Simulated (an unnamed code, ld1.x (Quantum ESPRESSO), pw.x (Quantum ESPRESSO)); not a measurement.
**V: does the RRKJ potential hold in the solid?**

V (Z = 23), norm-conserving RRKJ (Kleinman–Bylander form), made with ld1.x (Quantum ESPRESSO) 7.5 (LDA (PW92), scalar-relativistic). Core [Ar], reference 3d3 4s2 4p0. Waves: 4p (bound, empty): rc 2.65 bohr; 3d (bound): rc 1.70 bohr; 4s (bound): rc 2.95 bohr. Local part: the s channel. Core correction: Bessel-smoothed model core, default radius (core density twice the valence density). rho0 = 0.001.

Atomic tests: cutoffs needed: 55 Ry and 70 Ry (the cutoffs (Ry, on a coarse ladder) from which the occupation-weighted sum of valence levels, in a spherical-Bessel basis at the reference potential, stays within 10 and 1 mRy of its value at 400 Ry); ghost test: no extra level below or beside the all-electron valence levels (p, d, s, f tested) (spherical-Bessel basis up to 400 Ry, 20 bohr box); configuration tests: 1 of 9 tests not solved or not reliable.

Crystal test: bcc V in pw.x 7.5, no spin, 16³ k-points, Fermi–Dirac smearing 0.01 Ry, cutoffs 85/340 Ry. The lattice is a test structure that the element need not adopt, and mesh and smearing are coarse.

pw.x input:

```
&control
  calculation='scf', prefix='x', pseudo_dir='./', outdir='./tmp', tstress=.true., disk_io='none'
/
&system
  ibrav=0, nat=1, ntyp=1, ecutwfc=85, ecutrho=340, nbnd=9,
  occupations='smearing', smearing='fd', degauss=0.01
/
&electrons
  conv_thr=1e-09, mixing_beta=0.4, electron_maxstep=70
/
ATOMIC_SPECIES
V 1.0 V.UPF
CELL_PARAMETERS angstrom
  -1.46099451 1.46099451 1.46099451
  1.46099451 -1.46099451 1.46099451
  1.46099451 1.46099451 -1.46099451
ATOMIC_POSITIONS crystal
V 0.0000 0.0000 0.0000
K_POINTS automatic
16 16 16 0 0 0
```

```bash
pw.x < V.scf.in > V.scf.out
```

Problem. How does the run end?

Solution. It converges; the pressure is 17.78 GPa against 1.53 GPa from all-electron LAPW. The largest radius (2.95 bohr) exceeds half the bond length (2.39 bohr), so the spheres overlap, which is one possible source of error among others. This is a poor potential for the solid. Atomic configuration tests: 1 of 9 tests not solved or not reliable. The log shows:

```
     number of electrons       =         5.00
     number of Kohn-Sham states=            9
     kinetic-energy cutoff     =      85.0000  Ry
     charge density cutoff     =     340.0000  Ry
     scf convergence threshold =      1.0E-09
     Exchange-correlation= PW
     number of k points=   145  Fermi-Dirac smearing, width (Ry)=  0.0100
     iteration #  1     ecut=    85.00 Ry     beta= 0.40
     total energy              =     -25.89277672 Ry
     estimated scf accuracy    <       0.02299167 Ry
     iteration #  2     ecut=    85.00 Ry     beta= 0.40
     total energy              =     -25.89573970 Ry
     estimated scf accuracy    <       0.00095640 Ry
     iteration #  3     ecut=    85.00 Ry     beta= 0.40
     total energy              =     -25.89581199 Ry
     estimated scf accuracy    <       0.00015952 Ry
     iteration #  4     ecut=    85.00 Ry     beta= 0.40
     total energy              =     -25.89581417 Ry
     estimated scf accuracy    <       0.00000037 Ry
     iteration #  5     ecut=    85.00 Ry     beta= 0.40
     total energy              =     -25.89581428 Ry
     estimated scf accuracy    <       0.00000006 Ry
     iteration #  6     ecut=    85.00 Ry     beta= 0.40
     total energy              =     -25.89581427 Ry
     estimated scf accuracy    <       0.00000002 Ry
     iteration #  7     ecut=    85.00 Ry     beta= 0.40
     the Fermi energy is    11.8350 ev
!    total energy              =     -25.89581427 Ry
     estimated scf accuracy    <          3.0E-11 Ry
     smearing contrib. (-TS)   =      -0.00691568 Ry
     The total energy is F=E-TS. E is the sum of the following terms:
     one-electron contribution =       8.81642264 Ry
     hartree contribution      =       0.71209071 Ry
     xc contribution           =     -18.94062684 Ry
     ewald contribution        =     -16.47678511 Ry
     convergence has been achieved in   7 iterations
          total   stress  (Ry/bohr**3)                   (kbar)     P=      177.83
     Message from routine punch:
     Nothing written, as per user request (disk_io='none')
```

Cost: one of the runs behind this took 1.7 s on one thread of Arm Neoverse V1. The machine was shared, so the time is rough.
